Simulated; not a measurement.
# Equation of state of magnesium, hcp

Method: DFT, RPBE, plane waves (420 eV) with PAW, scalar-relativistic. (PAW data from PBE, frozen cores regenerated.)

The cell is scaled uniformly from the relaxed one, with fractional coordinates and shape fixed. Energies are extrapolated to zero smearing, pressures are those at the given smearing. Magnetic state: spin not included.

| V (Å³/atom) | E − E₀ (meV/atom) | P (GPa) |
| --- | --- | --- |
| 20.851 | 45.2 | 5.69 |
| 21.799 | 18.7 | 3.43 |
| 22.747 | 4.4 | 1.57 |
| 23.694 | 0.0 | 0.05 |
| 24.642 | 3.7 | -1.19 |
| 25.590 | 14.1 | -2.21 |
| 26.538 | 29.9 | -3.04 |

(1) Fit a third-order Birch-Murnaghan equation.

## Answers

(1) V₀ = 23.70 Å³/atom, B₀ = 34 GPa, B₀′ = 4.0.

Cost: 7 timed runs behind this (RPBE equation of state; inputs of 2 atoms) took 6 to 9.1 s of wall time each (median 6.7 s), on one thread (processor not recorded). The program was a development build.
